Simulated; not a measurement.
Computed with an electronic-structure code, DFT PBE, scalar-relativistic, plane waves, PAW. Settings: cutoff 420 eV, Γ-centred meshes spaced at most about 0.3 Å⁻¹, and about 0.25 Å⁻¹ or finer for metals (2π included), Gaussian smearing. No spin polarisation.

Each guess is relaxed in cell and atoms at zero pressure, on a coarse mesh first where it starts far from rest and then on a converged one. The steps can't lower the symmetry of the start, but it can rise. Energies are static (0 K, no zero-point motion).

Two unrelaxed guesses for MgCdSeS₂:

A.

Space group Immm (No. 71). a = 4.906 Å, b = 6.014 Å, c = 9.227 Å, α = 90.00°, β = 90.00°, γ = 90.00°
```
atom  site  symmetry       x       y       z
  Mg    2b       mmm  0.5000  0.0000  0.0000
  Cd    2c       mmm  0.5000  0.5000  0.0000
  Se    2a       mmm  0.0000  0.0000  0.0000
   S    4i       mm2  0.0000  0.0000  0.7826
```

B.

Space group P4/mmm (No. 123). a = 4.922 Å, b = 4.922 Å, c = 4.778 Å, α = 90.00°, β = 90.00°, γ = 90.00°
```csv
atom,site,symmetry,x,y,z
Mg,1a,4/mmm,0.0000,0.0000,0.0000
Cd,1d,4/mmm,0.5000,0.5000,0.5000
Se,1c,4/mmm,0.5000,0.5000,0.0000
S,2e,mmm.,0.0000,0.5000,0.5000
```

Question: Do they relax into the same structure? If not, which is lower?

Answer: No. A ends lower, by 129 meV/atom. A: Immm at 27.2 Å³/atom → Immm at 29.3 Å³/atom; B: P4/mmm at 23.2 Å³/atom → P4/mmm at 25.6 Å³/atom. Counting S or Se atoms around Cd and Mg (for each partner element, those within 1.25 times its shortest distance or 1.15 times the sum of covalent radii, where it is the nearest in units of that sum or under 1.3; the shortest distance is added where it is long for a bond), the end of A has Mg 2, Cd 2 and the end of B has Mg 4 from 3.5 Å, Cd 6. End of A. Conventional cell: a = 5.062 Å, b = 6.083 Å, c = 9.518 Å. Around Mg lie 2 Se at 2.53 Å and 2 Cd at 3.04 Å; around Cd lie 2 S at 2.33 Å and 2 Mg at 3.04 Å; around Se lie 2 S at 2.43 Å and 2 Mg at 2.53 Å; S has 1 Cd at 2.33 Å and 1 Se at 2.43 Å. End of B. Conventional cell: a = 4.910 Å, c = 5.311 Å. Around Mg lie 4 Se at 3.47 Å and 8 S at 3.62 Å; Cd has 4 S at 2.45 Å and 2 Se at 2.66 Å; around Se lie 2 Cd at 2.66 Å and 4 Mg at 3.47 Å; S has 2 Cd at 2.45 Å, 4 S at 3.47 Å, 4 Mg at 3.62 Å and 4 Se at 3.62 Å.

Ends held by symmetry can be saddle points. Neither end is the lowest form computed: that has space group P4/nmm (No. 129) and lies 0.81 eV/atom below the better end. Even the lowest of the cells shown lies +0.15 eV/atom against the elements. Some types were kept out of the candidates beforehand, so the set may lack a known form.
